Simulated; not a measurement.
**Surface bands of Si(111)-(1x1)-Bi, top site, H below**

Wanted: the surface levels of Si(111)-(1x1)-Bi, top site, H below, and its levels against the vacuum.

Main program and level: unnamed code; plane-wave DFT, PBE, built-in PAW, in the first sound run; inputs show where later runs differ.

### 1. The structure

The cell holds 12 atoms: 1 H, 10 Si and 1 Bi. Cell: a = 3.840 Å, b = 3.840 Å, c = 35.414 Å, α = 90.0°, β = 90.0°, γ = 120.0°. Vacuum lies along c.

### 2. Relaxing the slab

The structure is relaxed first, because levels and dipoles at a surface follow the positions of the outer atoms.

File input.yaml:

```yaml
crystal:
  lattice:
    - [3.83958982, 0.0, 0.0]
    - [-1.91979491, 3.32518233, 0.0]
    - [0.0, 0.0, 35.4138008372]
  atoms:
    - { symbol: H, position: [0.0, 0.0, 0.2541382113] }
    - { symbol: Si, position: [0.0, 0.0, 0.2964945798] }
    - { symbol: Si, position: [0.66666667, 0.33333333, 0.3186258669] }
    - { symbol: Si, position: [0.66666667, 0.33333333, 0.3850197279] }
    - { symbol: Si, position: [0.33333333, 0.66666667, 0.4071510149] }
    - { symbol: Si, position: [0.33333333, 0.66666667, 0.4735448759] }
    - { symbol: Si, position: [0.0, 0.0, 0.4956761629] }
    - { symbol: Si, position: [0.0, 0.0, 0.562070024] }
    - { symbol: Si, position: [0.66666667, 0.33333333, 0.584201311] }
    - { symbol: Si, position: [0.66666667, 0.33333333, 0.650595172] }
    - { symbol: Si, position: [0.33333333, 0.66666667, 0.672726459] }
    - { symbol: Bi, position: [0.33333333, 0.66666667, 0.7458617887] }
kpoints:
  mp_grid: { grid: [12, 12, 1] }
hamiltonian:
  xc: pbe
scf:
  occupations: { method: fermi_dirac, width: 0.1 }
  convergence: { dr2_threshold: 1.0e-08 }
efield:
  axis: 3
  dipole_correction: true
  ramp_position: 0.97
  ramp_width: 0.06
relax:
  f_tol: 0.01
  max_steps: 60
  constraints: [{ sites: [1, 2, 3, 4] }]
output:
  write_potential: true
  write_density: true
  volumetric_format: npy
```

Launch:

```
> dft run input.yaml --threads 4 --pin off --max-ram 6144MiB --backend cpu --events-out ev --progress --plain --runs-dir out
```

Numbers of over 12 decimals in the logs are rounded to 6 here.

What it wrote:

```text
Engine: dft, x86_64-unknown-linux-gnu
Pseudopotentials: kind: paw
Pseudopotential: H, paw, valence charge 1, recommended cutoff 420 eV (normal), H.paw
Pseudopotential: Si, paw, valence charge 4, recommended cutoff 420 eV (normal), Si.paw
Pseudopotential: Bi, paw, valence charge 15, recommended cutoff 420 eV (normal), Bi.paw
Functional definition: PBE
  parameter kappa = 0.804
  parameter beta = 0.066725
  exchange = pbe_x(kappa = kappa, mu = beta*pi^2/3)
  correlation = pbe_c(beta = beta)
Crystal: 12 atoms, lattice volume = 452.140 Å³
Basis set: ecut = 420 eV, 8843 PW (Γ), exchange–correlation on 54×54×480 points (8 copies of the dense FFT grid, shifted against one another)
Bands: 40, of which v1, the nominal top of the filled ones, is band 28 counted from 1 (27 counted from 0)
Symmetry: 6 space group operations
Space group: P3m1 (ITA 156), of the structure as read, at distance tolerance 7.7e-5 Å
k-points: 19 of 144 (time reversal used)
Non-local potential: H, projectors of the file, l = 0: 2, l = 1: 1
Non-local potential: Si, projectors of the file, l = 0: 2, l = 1: 2, l = 2: 2
Non-local potential: Bi, projectors of the file, l = 0: 2, l = 1: 2, l = 2: 2, l = 3: 2
PAW form: soft (Blöchl's): semilocal exchange-correlation on the pseudo side does not see the compensation charge
PAW one-centre angular grid: H, 110 points (default); XC on 64 Gauss nodes
PAW one-centre angular grid: Si, 110 points (default); XC on 64 Gauss nodes
PAW one-centre angular grid: Bi, 590 points (default); XC on 64 Gauss nodes
Initial density: superposition of atomic densities (neutral atoms: chi_scale 0, normalization atom), corrected by the library's trained network
Initial wavefunctions: pseudopotential atomic-orbital guess
Functional: x = pbe(κ = 0.804, μ = 0.219515), c = pbe(β = 0.066725)
SCF iter   1: F=—  HF=-18770.009815 eV  |F-HF|=—  |Δ(HF+E_count)|=         —  Δρ=1.73e-3  dr2=8.61e-2  ethr=1.77e-3  p=-0.005 e·Å  D=-1.89e-3 V/Å  ΔV_dip=0.07 eV  dr2_dipole=1.98e-2  V_vac-E_F(+/−)=4.05/3.99 eV  ⟨swp⟩=10.2  Hψ=4542  notcnv=0  defer=11
efield: sawtooth ramp at fractional position 0.9700 (set: `efield.ramp_position`, or a place that a band, a saddle search or an elastic batch's reference lends), width 0.0600; the density the first Hamiltonian is built on has a dipole p = -0.005 e·Å; the dipole correction subtracts the counter field D = -1.89e-3 V/Å, which shifts the + side's vacuum level by +0.07 eV against the − side's; the planar-averaged density in the ramp window peaks in size at 5.2e-6 e/Å³
preconditioner: auto → LDOS  [metal: Δε(μ)=0.100 eV  Ē_g=7.881 eV  σ=0.100 eV  W_gap=0.25  n_scr=50 (ndim 8)  ℏωp=11.8 eV  f_vac=0.429  D(μ)=1.02/eV (n_scr^D=6)  β→1.0]
SCF iter   2: F=—  HF=-18770.454691 eV  |F-HF|=—  |Δ(HF+E_count)|=   4.45e-1  Δρ=6.76e-3  dr2=7.09e0  ethr=1.54e-4  p=0.207 e·Å  D=8.27e-2 V/Å  ΔV_dip=-2.93 eV  dr2_dipole=5.30e0  V_vac-E_F(+/−)=3.74/6.67 eV  ⟨swp⟩=5.6  Hψ=1876  notcnv=0  defer=20
SCF iter   3: F=—  HF=-18770.006895 eV  |F-HF|=—  |Δ(HF+E_count)|=   4.48e-1  Δρ=1.19e-3  dr2=7.39e-2  ethr=1.54e-4  p=0.040 e·Å  D=1.61e-2 V/Å  ΔV_dip=-0.57 eV  dr2_dipole=4.92e-3  V_vac-E_F(+/−)=4.04/4.62 eV  ⟨swp⟩=4.5  Hψ=2133  notcnv=0  defer=16
SCF iter   4: F=—  HF=-18769.998772 eV  |F-HF|=—  |Δ(HF+E_count)|=   8.12e-3  Δρ=3.94e-4  dr2=9.79e-3  ethr=1.32e-4  p=0.020 e·Å  D=7.85e-3 V/Å  ΔV_dip=-0.28 eV  dr2_dipole=8.27e-3  V_vac-E_F(+/−)=4.05/4.33 eV  ⟨swp⟩=2.1  Hψ=1009  notcnv=0  defer=14
SCF iter   5: F=—  HF=-18769.998523 eV  |F-HF|=—  |Δ(HF+E_count)|=   2.49e-4  Δρ=2.71e-4  dr2=9.92e-3  ethr=1.75e-5  p=0.024 e·Å  D=9.77e-3 V/Å  ΔV_dip=-0.35 eV  dr2_dipole=5.66e-3  V_vac-E_F(+/−)=4.04/4.38 eV  ⟨swp⟩=2.0  Hψ=1073  notcnv=0  defer=14
SCF iter   6: F=—  HF=-18769.997613 eV  |F-HF|=—  |Δ(HF+E_count)|=   9.10e-4  Δρ=1.39e-4  dr2=3.26e-3  ethr=1.75e-5  p=0.028 e·Å  D=1.12e-2 V/Å  ΔV_dip=-0.40 eV  dr2_dipole=2.78e-3  V_vac-E_F(+/−)=4.04/4.44 eV  ⟨swp⟩=1.1  Hψ=746  notcnv=0  defer=14
SCF iter   7: F=—  HF=-18769.997307 eV  |F-HF|=—  |Δ(HF+E_count)|=   3.07e-4  Δρ=8.04e-5  dr2=7.74e-4  ethr=5.82e-6  p=0.031 e·Å  D=1.25e-2 V/Å  ΔV_dip=-0.44 eV  dr2_dipole=6.31e-4  V_vac-E_F(+/−)=4.04/4.48 eV  ⟨swp⟩=1.1  Hψ=747  notcnv=0  defer=14
SCF iter   8: F=—  HF=-18769.997209 eV  |F-HF|=—  |Δ(HF+E_count)|=   9.77e-5  Δρ=4.36e-5  dr2=4.61e-5  ethr=1.38e-6  p=0.034 e·Å  D=1.35e-2 V/Å  ΔV_dip=-0.48 eV  dr2_dipole=2.45e-5  V_vac-E_F(+/−)=4.04/4.52 eV  ⟨swp⟩=1.4  Hψ=778  notcnv=0  defer=14
SCF iter   9: F=—  HF=-18769.997225 eV  |F-HF|=—  |Δ(HF+E_count)|=   1.62e-5  Δρ=1.89e-5  dr2=1.95e-5  ethr=8.24e-8  p=0.034 e·Å  D=1.38e-2 V/Å  ΔV_dip=-0.49 eV  dr2_dipole=1.20e-5  V_vac-E_F(+/−)=4.04/4.53 eV  ⟨swp⟩=2.2  Hψ=1119  notcnv=0  defer=14
SCF iter  10: F=—  HF=-18769.997223 eV  |F-HF|=—  |Δ(HF+E_count)|=   2.41e-6  Δρ=8.99e-6  dr2=2.54e-6  ethr=3.48e-8  p=0.034 e·Å  D=1.37e-2 V/Å  ΔV_dip=-0.48 eV  dr2_dipole=1.57e-6  V_vac-E_F(+/−)=4.04/4.53 eV  ⟨swp⟩=1.2  Hψ=749  notcnv=0  defer=14
SCF iter  11: F=—  HF=-18769.997268 eV  |F-HF|=—  |Δ(HF+E_count)|=   4.50e-5  Δρ=3.10e-6  dr2=6.01e-8  ethr=4.54e-9  p=0.034 e·Å  D=1.36e-2 V/Å  ΔV_dip=-0.48 eV  dr2_dipole=2.48e-9  V_vac-E_F(+/−)=4.04/4.53 eV  ⟨swp⟩=1.7  Hψ=851  notcnv=0  defer=15
SCF iter  12: F=—  HF=-18769.997268 eV  |F-HF|=—  |Δ(HF+E_count)|=   8.93e-8  Δρ=9.67e-7  dr2=1.16e-8  ethr=1.07e-10  p=0.034 e·Å  D=1.36e-2 V/Å  ΔV_dip=-0.48 eV  dr2_dipole=2.88e-9  V_vac-E_F(+/−)=4.04/4.53 eV  ⟨swp⟩=2.3  Hψ=1206  notcnv=0  defer=15
SCF iter  13: F=-18769.997268 eV  HF=-18769.997268 eV  |F-HF|=1.89e-10  |Δ(HF+E_count)|=   9.35e-9  Δρ=3.99e-7  dr2=2.75e-9  ethr=1.79e-11  p=0.034 e·Å  D=1.36e-2 V/Å  ΔV_dip=-0.48 eV  dr2_dipole=1.06e-9  V_vac-E_F(+/−)=4.04/4.53 eV  ⟨swp⟩=9.2  Hψ=4661  notcnv=0
SCF 1 converged in 13 iterations: F = -18769.997268 eV  dr2 = 2.75e-9
  greatest PAW one-centre occupation: 0.988 electrons in one spin orbital (limit 2), on the Bi atom at site 11 (counted from 0), in its partial waves of l = 2
relax step   1: F+E_penalty+E_count = -18769.99726786 eV  Δ(F+E_penalty+E_count) = +0.000e0 eV  max|allowed force component| = 7.250e-1 eV/Å  Δτ_max = 0.0000 Å  (13 SCF iters, accepted)
Initial density: handed on by an earlier stage of this run
Initial wavefunctions: those handed on with the density
iter 1 solved again at ethr=7.51e-5 eV; its pass at ethr=3.10e-3 eV (dr2=4.20e-2 eV) is discarded
[...]
SCF iter   8: F=—  HF=-18770.039576 eV  |F-HF|=—  |Δ(HF+E_count)|=   2.67e-8  Δρ=1.88e-6  dr2=4.87e-8  ethr=2.47e-10  p=0.036 e·Å  D=1.45e-2 V/Å  ΔV_dip=-0.51 eV  dr2_dipole=1.02e-10  V_vac-E_F(+/−)=3.99/4.50 eV  ⟨swp⟩=2.2  Hψ=985  notcnv=0  defer=20
SCF iter   9: F=-18770.039576 eV  HF=-18770.039576 eV  |F-HF|=1.72e-9  |Δ(HF+E_count)|=   5.37e-9  Δρ=6.85e-7  dr2=3.44e-9  ethr=1.79e-11  p=0.036 e·Å  D=1.45e-2 V/Å  ΔV_dip=-0.51 eV  dr2_dipole=1.65e-13  V_vac-E_F(+/−)=3.99/4.50 eV  ⟨swp⟩=8.2  Hψ=5202  notcnv=0
SCF 3 converged in 9 iterations: F = -18770.039576 eV  dr2 = 3.44e-9
relax step   3: F+E_penalty+E_count = -18770.03957577 eV  Δ(F+E_penalty+E_count) = -2.091e-3 eV  max|allowed force component| = 4.510e-2 eV/Å  Δτ_max = 0.0233 Å  (9 SCF iters, accepted)
SCF iter   1: F=—  HF=-18770.039789 eV  |F-HF|=—  |Δ(HF+E_count)|=         —  Δρ=2.82e-4  dr2=3.70e-4  ethr=6.08e-6  p=0.036 e·Å  D=1.45e-2 V/Å  ΔV_dip=-0.51 eV  dr2_dipole=1.43e-5  V_vac-E_F(+/−)=3.99/4.50 eV  ⟨swp⟩=2.0  Hψ=1700  notcnv=0  defer=20
efield: sawtooth ramp at fractional position 0.9700 (set: `efield.ramp_position`, or a place that a band, a saddle search or an elastic batch's reference lends), width 0.0600; the density the first Hamiltonian is built on has a dipole p = 0.036 e·Å; the dipole correction subtracts the counter field D = 1.45e-2 V/Å, which shifts the + side's vacuum level by -0.51 eV against the − side's; the planar-averaged density in the ramp window peaks in size at 1.6e-6 e/Å³
preconditioner: auto → LDOS  [metal: Δε(μ)=0.095 eV  Ē_g=7.830 eV  σ=0.100 eV  W_gap=0.23  n_scr=50 (ndim 8)  ℏωp=11.8 eV  f_vac=0.422  D(μ)=1.08/eV (n_scr^D=6)  β→1.0]
SCF iter   2: F=—  HF=-18770.039834 eV  |F-HF|=—  |Δ(HF+E_count)|=   4.51e-5  Δρ=1.24e-4  dr2=6.08e-4  ethr=6.60e-7  p=0.037 e·Å  D=1.46e-2 V/Å  ΔV_dip=-0.52 eV  dr2_dipole=4.20e-6  V_vac-E_F(+/−)=3.99/4.51 eV  ⟨swp⟩=2.2  Hψ=1300  notcnv=0  defer=20
SCF iter   3: F=—  HF=-18770.039806 eV  |F-HF|=—  |Δ(HF+E_count)|=   2.78e-5  Δρ=7.98e-5  dr2=4.78e-4  ethr=6.60e-7  p=0.035 e·Å  D=1.38e-2 V/Å  ΔV_dip=-0.49 eV  dr2_dipole=4.62e-5  V_vac-E_F(+/−)=3.99/4.48 eV  ⟨swp⟩=2.2  Hψ=1056  notcnv=0  defer=20
SCF iter   4: F=—  HF=-18770.039750 eV  |F-HF|=—  |Δ(HF+E_count)|=   5.64e-5  Δρ=3.32e-5  dr2=3.04e-5  ethr=6.60e-7  p=0.036 e·Å  D=1.45e-2 V/Å  ΔV_dip=-0.51 eV  dr2_dipole=1.93e-6  V_vac-E_F(+/−)=3.99/4.51 eV  ⟨swp⟩=1.8  Hψ=813  notcnv=0  defer=20
SCF iter   5: F=—  HF=-18770.039720 eV  |F-HF|=—  |Δ(HF+E_count)|=   2.99e-5  Δρ=1.30e-5  dr2=5.56e-6  ethr=5.43e-8  p=0.036 e·Å  D=1.44e-2 V/Å  ΔV_dip=-0.51 eV  dr2_dipole=3.51e-8  V_vac-E_F(+/−)=3.99/4.50 eV  ⟨swp⟩=2.0  Hψ=967  notcnv=0  defer=20
SCF iter   6: F=—  HF=-18770.039763 eV  |F-HF|=—  |Δ(HF+E_count)|=   4.35e-5  Δρ=3.78e-6  dr2=1.54e-7  ethr=9.94e-9  p=0.036 e·Å  D=1.45e-2 V/Å  ΔV_dip=-0.51 eV  dr2_dipole=1.65e-8  V_vac-E_F(+/−)=3.99/4.50 eV  ⟨swp⟩=2.0  Hψ=965  notcnv=0  defer=20
SCF iter   7: F=—  HF=-18770.039763 eV  |F-HF|=—  |Δ(HF+E_count)|=   1.51e-8  Δρ=1.88e-6  dr2=3.09e-8  ethr=2.75e-10  p=0.036 e·Å  D=1.45e-2 V/Å  ΔV_dip=-0.51 eV  dr2_dipole=1.13e-9  V_vac-E_F(+/−)=3.99/4.50 eV  ⟨swp⟩=2.0  Hψ=1148  notcnv=0  defer=20
SCF iter   8: F=-18770.039763 eV  HF=-18770.039763 eV  |F-HF|=4.68e-9  |Δ(HF+E_count)|=   1.13e-8  Δρ=9.43e-7  dr2=6.45e-9  ethr=1.79e-11  p=0.036 e·Å  D=1.45e-2 V/Å  ΔV_dip=-0.51 eV  dr2_dipole=1.26e-10  V_vac-E_F(+/−)=3.99/4.50 eV  ⟨swp⟩=9.2  Hψ=4937  notcnv=0
SCF 4 converged in 8 iterations: F = -18770.039763 eV  dr2 = 6.45e-9
relax step   4: F+E_penalty+E_count = -18770.03976341 eV  Δ(F+E_penalty+E_count) = -1.876e-4 eV  max|allowed force component| = 2.049e-3 eV/Å  Δτ_max = 0.0085 Å  (8 SCF iters, accepted)
NSCF: frozen V_eff on 19 k-points
the band table was solved once a step of the walk had ended and its energy, with any forces and stress, was formed, with the checks that follow a solve (4056 applications of the Hamiltonian). They found nothing against the state; the energy, forces and stress were not computed again (output.eigenvalues in the input reference)
WARN: The output density's exchange-correlation potential varies sharply where the density is thin. Do not read a vacuum level from v_tot or v_xc, or from such a field of the output density. On a cell that repeats whose density bears no net charge and no dipole along the vacuum's axis use v_es (v_loc + v_h of the components); under efield.dipole_correction with no amplitude use v_es + v_field, which holds any externa [...]
SCF converged after 8 iterations
Free energy (F): -18770.039763 eV
Harris-Foulkes:  -18770.039763 eV  (|F-HF|=4.68e-9)
Internal energy: -18770.006662 eV  (E = F + TS)
E sigma→0 (E₀):  -18770.023213 eV
Entropy (-TS):   -0.033102 eV (-2.758 meV/atom)
Fermi energy:    1.546521 eV
Dipole field:    D = 0.014464 V/Å  (p = 0.036141 e·Å, saw-weighted, corrected)
Work function:   Φ+ = 3.9924 eV   Φ− = 4.5046 eV
Levels:          The Fermi level and band energies are counted from a zero that moves with the ramp; work functions are not
--- Per-component energies (eV) ---
  E_band       = -377.029586
  E_kinetic    = 715.557690
  E_local      = -27029.293472  (includes V_loc(G=0)·N_el)
  E_nonlocal   = 820.546080
  E_hartree    = 13024.672744
  E_xc         = -709.776008
  E_vxc        = -619.999994  (∫ρ·V_xc dr)
  E_paw        = -15791.616674  (= ΣΔE_a)
  E_vpaw       = -311.674213  (= ΣTr[D̂ρ^β])
  E_aug_tail   = -0.001592  (compensation charges beyond the density's cutoff)
  E_efield     = 0.000261  (sawtooth field / dipole correction)
  E_vefield    = -1.510965  (∫n·V_field dr)
  E_ewald      = 10199.904309
  E_smearing   = -0.033102  (= −TS)
  E_closure    = 0.000000  (closes the sum)
  Σ components = -18770.039763   (vs F -18770.039763, Δ=0.00e0)
--- Forces (eV/Å), atoms counted from 1 ---
  atom   1  H      0.00000000    -0.00000000    -0.00004395
  atom   2  Si     0.00000000     0.00000000     0.06336254
  atom   3  Si     0.00000000    -0.00000000    -0.17821772
  atom   4  Si     0.00000000     0.00000000    -0.03220105
  atom   5  Si     0.00000000    -0.00000000     0.14452121
  atom   6  Si     0.00000000     0.00000000    -0.00110011
  atom   7  Si     0.00000000    -0.00000000     0.00204939
  atom   8  Si     0.00000000     0.00000000    -0.00066895
  atom   9  Si     0.00000000    -0.00000000     0.00049388
  atom  10  Si     0.00000000     0.00000000     0.00080291
  atom  11  Si     0.00000000    -0.00000000     0.00075198
  atom  12  Bi    -0.00000000     0.00000000     0.00017350
  max |Σ_I F_I| component: 7.64e-5 eV/Å
--- Band table (eV; the first three rows and the last of 19) ---
  k-point 0: bands = [... 24 lower, 1.1070, 1.3653, 1.3653, 3.0839, 3.2547, 3.3969, 3.6220, 3.8390, ... 8 higher]
  k-point 1: bands = [... 24 lower, 0.7947, 0.9868, 1.2644, 3.3943, 3.5727, 3.5915, 3.7671, 3.8732, ... 8 higher]
  k-point 2: bands = [... 24 lower, 0.5967, 0.6765, 0.9881, 2.3183, 3.2435, 3.4398, 3.6251, 3.9044, ... 8 higher]
  k-point 18: bands = [... 24 lower, -0.9809, -0.9434, -0.2810, -0.0827, 0.0643, 3.3536, 3.3969, 3.5103, ... 8 higher]
--- Relaxed structure (4 steps of the walk, 4 accepted, 0 SCFs on fresh bases) ---
  F+E_penalty+E_count = -18770.03976341 eV   max|allowed force component| = 2.049e-3 eV/Å
  atoms:
    - { symbol: H, position: [-1.4573522092338418e-19, 0, 0.254015] }
    - { symbol: Si, position: [0.0, 0.0, 0.296495] }
    - { symbol: Si, position: [0.666667, 0.333333, 0.318626] }
    - { symbol: Si, position: [0.666667, 0.333333, 0.3850197279] }
    - { symbol: Si, position: [0.333333, 0.666667, 0.407151] }
    - { symbol: Si, position: [0.333333, 0.666667, 0.474005] }
    - { symbol: Si, position: [1.1124884080710713e-18, 0, 0.496617] }
    - { symbol: Si, position: [1.6329180621815226e-18, 0, 0.563451] }
    - { symbol: Si, position: [0.666667, 0.333333, 0.586029] }
    - { symbol: Si, position: [0.666667, 0.333333, 0.653003] }
    - { symbol: Si, position: [0.333333, 0.666667, 0.675712] }
    - { symbol: Bi, position: [0.333333, 0.666667, 0.751491] }
```

Elapsed: 19 s, on 4 threads of Intel Xeon 6975P-C (Granite Rapids), shared host; peak memory 1 GiB.

Relaxation path:

| step | energy less that of the first step (eV) | largest force component (eV/Å) |
| --- | --- | --- |
| 1 | 0.0000 | 0.7250 |
| 2 | -0.0402 | 0.1670 |
| 3 | -0.0423 | 0.0451 |
| 4 | -0.0425 | 0.0020 |

Forces are held to the 6 operations that the run works with; a distortion that breaks them can't arise in this run.

The atoms that moved most (Å):

| atom | dx | dy | dz | length |
| --- | --- | --- | --- | --- |
| Bi12 | 0.000 | 0.000 | 0.199 | 0.199 |
| Si11 | 0.000 | 0.000 | 0.106 | 0.106 |
| Si10 | 0.000 | 0.000 | 0.085 | 0.085 |
| Si9 | 0.000 | 0.000 | 0.065 | 0.065 |
| Si8 | 0.000 | 0.000 | 0.049 | 0.049 |
| Si7 | 0.000 | 0.000 | 0.033 | 0.033 |
| Si6 | 0.000 | 0.000 | 0.016 | 0.016 |

Numbers from this step:

| Item | Value |
| --- | --- |
| energy at zero smearing | -18770.0232 eV |
| work function, upper face | 3.992 eV |
| work function, lower face | 4.505 eV |
| dipole along the normal | 0.03614 e·Å |
| step between the vacuum levels | -0.5122 eV |

The relaxation took 4 steps and lowered the energy by 0.042 eV; the largest force on the free atoms ends at 0.0020 eV/Å.

The work function of the upper face is 3.99 eV.

(Part 1 of 3 ends here.)

[Logs are printed without paths, hosts, clocks, repeated set-up lines and the standing remarks that a program may print on its own settings, such as how far it seeks lower states.]

[Hosts, paths, dates, database ids (printed as entryN), source tags and the programs' standing remarks are cut or masked in the printed files.]

[Maps of the electrostatic potential energy from the program leave out the sawtooth potential of an applied field or a dipole correction, so their vacuum need not be flat; planar profiles and work functions include it.]
